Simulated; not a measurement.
# Cr, fcc: geometry optimisation

Theory: DFT, r2SCAN, plane waves (500 eV) with PAW, scalar-relativistic. The PAW files were generated under PBE, with cores re-solved for the functional.

k-point mesh 15×15×15, Fermi-Dirac smearing 0.1 eV, no spin polarisation. Cell and atoms relax.

Starting structure:

```
Cr
1.0
     0.00000    1.81674    1.81674
     1.81674    0.00000    1.81674
     1.81674    1.81674    0.00000
Cr
1
Direct
  0.00000 0.00000 0.00000
```

Problem. What cell does the relaxation end in?

Solution. Fm-3m with a = 3.598 Å; 11.65 Å³ per atom against 11.99 at the start (-2.9 %).

Problem. How much energy does the relaxation gain?

Solution. 7.7 meV per atom.

Path of the relaxation (the plane waves are chosen anew near the end, which can shift the energy a little):

```json
{"step": "0", "E − E(final) (meV/atom)": "7.67", "V (Å³/atom)": "11.993", "P (GPa)": "-6.99", "max force (eV/Å)": "0.000"}
{"step": "1", "E − E(final) (meV/atom)": "-0.03", "V (Å³/atom)": "11.689", "P (GPa)": "-0.84", "max force (eV/Å)": "0.000"}
{"step": "2", "E − E(final) (meV/atom)": "-0.15", "V (Å³/atom)": "11.648", "P (GPa)": "0.04", "max force (eV/Å)": "0.000"}
{"step": "3", "E − E(final) (meV/atom)": "0.00", "V (Å³/atom)": "11.648", "P (GPa)": "0.03", "max force (eV/Å)": "0.000"}
```

Spin polarisation is off here; a magnetic state may lie lower.

The r2SCAN relaxation behind this took 14 s of wall time on one thread of Intel Xeon Platinum 8259CL (Skylake/Cascade Lake). Command: `dft run input.yaml --threads 1 --pin off --max-ram 3584MiB --backend cpu --events-out ev --progress --plain --runs-dir out`. The host was shared, so the time is rough. The program was a development build.
